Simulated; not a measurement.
Order or clustering in the alloy of CuI and AgI, share of AgI 0.625

Calculated with an electronic-structure code (density functional theory, PAW, plane waves); no spin–orbit coupling unless a column names it. Zincblende supercells of 64 atoms, Ag20I32Cu12, each with another arrangement on the 32 mixed sites. Volume and atoms (shape held) were relaxed with PBEsol at the single k point (¼, ¼, ¼) without its symmetry partners; r²SCAN is a single point at the single k point (¼, ¼, ¼) without its symmetry partners. A random alloy has 0.469 of its neighbour pairs on the mixed sites unlike.

```csv
cell,made as,"unlike share, first neighbours",second neighbours
A,unlike neighbours preferred,0.583,0.292
B,random,0.427,0.417
C,random,0.500,0.458
D,clustered,0.375,0.417
E,quasirandom,0.469,0.417
```

Which arrangement is likely lowest, and does the alloy prefer like or unlike neighbours?

PBEsol: A; r²SCAN: A.

```csv
cell,PBEsol (meV per atom above the lowest),r²SCAN (meV per atom above the lowest),volume per atom (Å³)
A,0.0,0.0,30.55
B,2.0,2.0,30.55
C,2.2,2.3,30.53
D,3.2,3.3,30.57
E,3.8,4.2,30.54
```

By PBEsol the spread is 0.24 eV for the cell, 20 meV per atom of the rarer kind; kT is 26 meV at 300 K and 86 meV at 1000 K. No preference is resolved: the energy doesn't follow the share of unlike first neighbours alone.

One sample of each arrangement in one small cell. Such cells bear on short-range order within one coherent crystal, not on whether the alloy separates into two; ordered cells could also gain by a change of shape or angles that was held.

Cost: 10 timed runs behind this (inputs of 64 atoms) needed 7.5 to 9.9 s of wall time each (median 8.4 s), on one NVIDIA GB200 GPU, with 8 threads of Arm Neoverse V2. Launch command: `dft run in.yaml --threads 8 --pin off --max-ram 118750MiB --runs-dir r --events-out ev --progress --plain --backend cuda --devices 0, --max-vram 170GiB`. The hosts were shared, so the times are rough. The program was a development build.
